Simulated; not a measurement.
## Vibrational response of SiO2

Theory: DFT PBE, scalar-relativistic, plane waves, PAW. Plane waves to 420 eV; Γ-centred k mesh 4×8×6; fixed occupations. No spin polarisation. Phonons by linear response, acoustic sum rule imposed.

The cell, relaxed at this level:
```xyz
12
Lattice="8.7659 0.0000 0.0000 0.0000 2.6932 0.0000 0.0000 0.0000 4.4254" Properties=species:S:1:pos:R:3 pbc="T T T"
Si    5.5697    0.6733    0.1835
Si    7.5791    2.0199    2.3962
Si    1.1868    0.6733    2.0292
Si    3.1962    2.0199    4.2419
O     6.7880    0.6733    1.4993
O     6.3609    2.0199    3.7120
O     2.4050    0.6733    0.7134
O     1.9779    2.0199    2.9261
O     4.0848    0.6733    3.4964
O     0.2982    2.0199    1.2838
O     8.4677    0.6733    3.1416
O     4.6811    2.0199    0.9289
```

It was reached by relaxing an invented guess, and it needn't be the stable form of this composition.

Optical modes at Γ (transverse, no macroscopic field):
```
frequency (cm⁻¹)  degeneracy  IR intensity of the level ((D/Å)²/amu)
              99           1                                    0.00
             236           1                                    0.00
             269           1                                    0.00
             303           1                                    1.11
             329           1                                    0.98
             355           1                                    0.00
             359           1                                    0.00
             374           1                                    0.00
             386           1                                    1.98
             463           1                                    0.00
             470           1                                   62.33
             499           1                                    3.07
             521           1                                    0.00
             526           1                                    0.00
             528           1                                    0.00
             529           1                                    0.00
             532           1                                    0.00
             552           1                                   22.37
             595           1                                   99.02
             614           1                                    0.00
             615           1                                    0.00
             632           1                                   55.79
             672           1                                    0.00
             690           1                                    0.00
             692           1                                    0.00
             739           1                                    0.00
             740           1                                    8.61
             743           1                                    0.00
             792           1                                    4.60
             797           1                                    0.00
             856           1                                    5.64
             870           1                                    1.51
             964           1                                    0.00
```

All 33 optical modes at Γ are real: no displacement of atoms at fixed cell lowers the energy to second order. Strains and modes at other wave vectors aren't tested by this run.

- Electronic dielectric constant ε∞ (principal values): 3.04, 3.35, 3.45
- Static dielectric constant ε0 (principal values): 6.8, 9.4, 11.1
- Refractive index √ε∞, mean: 1.81
- Kohn–Sham gap on the mesh: 5.62 eV
- Cost: 14 min on 1 thread of Arm Neoverse V1 (shared host), peak memory 2 GiB

Born effective charges (e):
```
       atom   Z*xx   Z*yy   Z*zz   mean
Si (atom 1)   3.87   4.07   3.22   3.72
 O (atom 5)  -1.86  -2.08  -1.95  -1.96
 O (atom 9)  -2.01  -1.99  -1.27  -1.76
```
